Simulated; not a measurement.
Single points with r2SCAN, PAW, spin-restricted, at the geometries given.

Problem. Which of them gave these results: no gap, pressure 8.3 GPa, largest force 0.00 eV/Å, largest positive Bader charge +0.65 e?
A.
LuB2Os2 (500 eV, 10×10×10 mesh on the cell that ran, as a rule the primitive one, fermi-dirac 0.1 eV)
Space group I4/mmm (No. 139). a = 3.858 Å, b = 3.858 Å, c = 8.966 Å, α = 90.00°, β = 90.00°, γ = 90.00°
```tsv
atom	site	symmetry	x	y	z
Os	4d	-4m2	0.5000	0.0000	0.7500
Lu	2a	4/mmm	0.0000	0.0000	0.0000
B	4e	4mm	0.5000	0.5000	0.8750
```
B.
InAu3F (500 eV, 8×8×8 mesh on the cell that ran, as a rule the primitive one, cold 0.2027 eV)
```
In F Au
1.0
     4.48475    0.00000    0.00000
     0.00000    4.48475    0.00000
     0.00000    0.00000    4.48475
In F Au
1 1 3
Direct
  0.00000 0.00000 0.00000
  0.50000 0.50000 0.50000
  0.50000 0.50000 0.00000
  0.00000 0.50000 0.50000
  0.50000 0.00000 0.50000
```
C.
BaAlGeH (500 eV, 3×5×3 mesh on the cell that ran, as a rule the primitive one, gaussian 0.1199 eV)
```
Ba Al Ge H
1.0
     2.14340    3.71324   -5.06400
    -2.26841    3.95886    0.12512
     2.05008    4.00625    5.23650
Ba Al Ge H
2 2 2 2
Direct
  0.00686 0.99127 0.99687
  0.51252 0.97122 0.51902
  0.06473 0.67480 0.60171
  0.57512 0.66799 0.10938
  0.43090 0.37153 0.88185
  0.94492 0.31590 0.39805
  0.39172 0.65873 0.27193
  0.89417 0.65250 0.77221
```

Solution. B. The others gave LuB2Os2: no gap, -4.8 GPa; BaAlGeH: gap 0.83 eV, -0.8 GPa.

Origins: LuB2Os2, a known structure type with other elements, at an estimated volume; BaAlGeH, a known structure type with other elements, at an estimated volume; InAu3F, a known structure type with other elements, at an estimated volume. Caveats for one or more cells: an odd or shifted mesh can miss the band edges, so this level's true gap may be smaller; many states at the Fermi level without spin polarisation, so a magnetic state may lie lower; wide smearing.

Time and hardware: 3 timed runs behind this (inputs of 5 to 8 atoms) needed 37 to 95 s of wall time each, on one thread (processor not recorded). The program was a development build.
